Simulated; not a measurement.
Space group Pm-3m (No. 221). a = 4.276 Å, b = 4.276 Å, c = 4.276 Å, α = 90.00°, β = 90.00°, γ = 90.00°
```json
{"atom": "Mg", "site": "3d", "symmetry": "4/mm.m", "x": "0.5000", "y": "0.0000", "z": "0.0000"}
{"atom": "Ge", "site": "1b", "symmetry": "m-3m", "x": "0.5000", "y": "0.5000", "z": "0.5000"}
{"atom": "N", "site": "1a", "symmetry": "m-3m", "x": "0.0000", "y": "0.0000", "z": "0.0000"}
```

Equation of state of this Mg$_{3}$GeN structure (not necessarily the ground state), with shape and atoms relaxed at each volume where symmetry leaves them free. It has no gap at any of these volumes. Computed with DFT PBE, scalar-relativistic, plane waves, PAW.

Settings: cutoff 420 eV, Γ-centred mesh 10×10×10 on the computed 5-atom cell, Gaussian smearing of 0.10 eV; no spin polarisation.

```csv
V (Å³/atom),E − E(largest V) (meV/atom),P (GPa)
13.764,35.80,13.02
14.234,3.79,8.97
14.703,-17.25,5.51
15.172,-28.92,2.55
15.641,-32.54,0.01
16.110,-29.26,-2.17
16.580,-20.05,-4.04
17.205,0.00,-6.13
```

Fit a third-order Birch–Murnaghan equation, E = E0 + (9V0B0/16)·[(x − 1)³B0' + (x − 1)²(6 − 4x)] with x = (V0/V)^(2/3), to E(V).

V0 = 15.64 Å³/atom, B0 = 78 GPa, B0' = 4.1.

Spin polarisation was left out, and a magnetic state may lie lower.

The cell was found from a structure generator's guess, not taken from experiment.

One of the runs behind this, the PBE cell relaxation (5 atoms in its input), took 16 s on one thread of Intel Xeon Platinum 8259CL (Skylake/Cascade Lake), with a peak memory of 0.47 GiB. Command: `dft run input.yaml --threads 1 --pin off --max-ram 3072MiB --backend cpu --events-out ev --progress --plain --runs-dir out`. The host was shared, and the program was a development build.
